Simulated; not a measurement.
BAs:

```
B As
1.0
     2.12755    0.00000    0.00000
     0.00000    3.17406    0.00000
     0.00000    0.00000    4.95098
B As
1 1
Direct
  0.00000 0.50000 0.00000
  0.50000 0.50000 0.50000
```

The cell was built by a generator and needn't be a form met in nature.

| Quantity | Value |
| --- | --- |
| Program | unnamed code |
| Task | relaxation of cell and atoms |
| Functional | PBEsol0 |
| Potentials or basis | built-in PAW |
| Cutoff | 420 eV (not typed: the program's choice for these potentials) |
| k mesh | 6 × 4 × 3 |
| Occupations | fermi-dirac, width 0.05 eV |
| Spin | no spin polarisation |

At the start: volume 16.72 Å³/atom.

Q: How do energy, volume and symmetry change on relaxing?

A: It ends after 19 steps and the volume is 12.23 Å³/atom (-26.8 %); space group Pmmm (No. 47, to 0.05 Å).

Step by step:
```
step  energy change (eV)  largest force (eV/Å)  volume (Å³)
   1              0.0000                0.0000        33.43
   2             -0.5189                0.0000        32.15
   3             -0.9053                0.0000        30.97
   4             -1.0940                0.0000        29.48
   5             -1.3082                0.0000        26.94
   6             -1.3682                0.0000        25.41
   7             -1.5614                0.0000        24.40
   8             -1.7726                0.0000        23.35
   9             -2.0279                0.0000        22.33
  10             -2.1518                0.0000        23.13
  11             -2.1743                0.0000        23.86
  12             -2.1855                0.0000        24.07
  13             -2.1857                0.0000        24.10
  14             -2.1857                0.0000        24.08
  15             -2.2510                0.0000        24.08
  16             -2.2578                0.0000        24.38
  17             -2.2582                0.0000        24.46
  18             -2.2582                0.0000        24.47
  19             -2.2584                0.0000        24.47
```

Final structure:
```cif
data_structure
_symmetry_space_group_name_H-M 'P 1'
_symmetry_Int_Tables_number 1
_cell_length_a 2.8687
_cell_length_b 2.5130
_cell_length_c 3.3937
_cell_angle_alpha 90.000
_cell_angle_beta 90.000
_cell_angle_gamma 90.000
_cell_volume 24.47
loop_
_atom_site_label
_atom_site_type_symbol
_atom_site_fract_x
_atom_site_fract_y
_atom_site_fract_z
_atom_site_occupancy
B1 B 0.00000 0.50000 0.00000 1
As1 As 0.50000 0.50000 0.50000 1
```

Caveat: the k mesh is coarse (spacing up to 0.49 Å⁻¹), so the values aren't converged, least of all with exact exchange; the volume moved by over 15 %; the plane-wave basis is chosen anew once the cell has moved, so the energies of steps on either side of that aren't comparable; the PAW data sets come from PBE, with cores solved anew for the run's functional, which leaves a small shift of forces and pressure.

Timing: the PBEsol0 cell relaxation behind this (2 atoms in its input) took 2.1 min (wall time) on one NVIDIA H100 GPU, with 2 threads of AMD EPYC 7R13 (Zen 3). The host was shared, so the time is rough. The program was a development build.
